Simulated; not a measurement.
Here is a calculation.

The input input.yaml:

```yaml
crystal:
  lattice:
    - [2.60647773, 0.0, 0.0]
    - [0.0, 2.60647773, 0.0]
    - [0.0, 0.0, 2.60647773]
  atoms:
    - { symbol: Cr, position: [0.0, 0.0, 0.0], spin: 3.0 }
    - { symbol: "N", position: [0.5, 0.5, 0.5] }
hamiltonian:
  xc: pbe
  pseudopotentials: { kind: paw }
  hubbard: { sites: [{ species: Cr, l: d, u_eff: 1.0 }] }
magnetization:
  spin_polarized: true
kpoints:
  mp_grid: { grid: [10, 10, 10] }
  band_path:
    path:
      - [[0.0, 0.0, 0.0], [0.0, 0.5, 0.0], [0.5, 0.5, 0.0], [0.0, 0.0, 0.0], [0.5, 0.5, 0.5], [0.0, 0.5, 0.0]]
      - [[0.5, 0.5, 0.0], [0.5, 0.5, 0.5]]
    npoints: 14
scf:
  occupations: { method: fermi_dirac, width: 0.05 }
  n_extra_bands: 6
output:
  forces: true
  stress: true
  eigenvalues: true
  fatbands: false
```

Potentials or basis: built-in PAW.

Run with:

```sh
$ dft run input.yaml --threads 2 --pin off --max-ram 5632MiB --backend cpu --events-out ev --progress --plain --runs-dir out
```

Predict the net moment.

1.15 μB per cell.

Predict the band gap on the k mesh.

none (metal or under the smearing width).

What does it give for the site moments?

Cr +1.29; N -0.29 μB.

Levels at the corners of the path, in eV from the Fermi level:
Spin up:
```tsv
point	band 8	band 9	band 10	band 11	band 12	band 13
Γ	-0.80	-0.80	-0.80	0.13	0.13	0.13
X	-3.19	-2.79	0.28	1.22	3.10	3.10
M	-2.66	-0.94	-0.94	-0.11	0.41	1.28
Γ	-0.80	-0.80	-0.80	0.13	0.13	0.13
R	-7.00	1.35	1.35	3.28	3.28	3.28
X	-3.19	-2.79	0.28	1.22	3.10	3.10
M	-2.66	-0.94	-0.94	-0.11	0.41	1.28
R	-7.00	1.35	1.35	3.28	3.28	3.28
```
Spin down:
| point | band 5 | band 6 | band 7 | band 8 | band 9 | band 10 | band 11 | band 12 | band 13 | band 14 |
| --- | --- | --- | --- | --- | --- | --- | --- | --- | --- | --- |
| Γ | -17.22 | -2.43 | -2.43 | -1.22 | -1.22 | -1.22 | 2.19 | 2.19 | 2.19 | 5.94 |
| X | -15.07 | -8.11 | -2.54 | -2.54 | -1.73 | 2.19 | 2.36 | 3.96 | 3.96 | 9.75 |
| M | -14.34 | -5.42 | -5.42 | -1.66 | -0.11 | 1.00 | 1.00 | 1.49 | 2.53 | 9.31 |
| Γ | -17.22 | -2.43 | -2.43 | -1.22 | -1.22 | -1.22 | 2.19 | 2.19 | 2.19 | 5.94 |
| R | -12.47 | -6.56 | -6.56 | -6.56 | 2.60 | 2.60 | 4.42 | 4.42 | 4.42 | 8.19 |
| X | -15.07 | -8.11 | -2.54 | -2.54 | -1.73 | 2.19 | 2.36 | 3.96 | 3.96 | 9.75 |
| M | -14.34 | -5.42 | -5.42 | -1.66 | -0.11 | 1.00 | 1.00 | 1.49 | 2.53 | 9.31 |
| R | -12.47 | -6.56 | -6.56 | -6.56 | 2.60 | 2.60 | 4.42 | 4.42 | 4.42 | 8.19 |

Caveat: the magnetic or orbital state may not be the lowest; a cell with one magnetic atom can't hold antiferromagnetic order, which such compounds often take. The state reached can hang on the start; a lower one may exist.

Time and hardware: the PBE+U band structure behind this (2 atoms in its input) needed 2.1 min of wall time on 2 threads of Arm Neoverse N1, with a peak memory of 0.62 GiB. The host was shared, and the program was a development build.
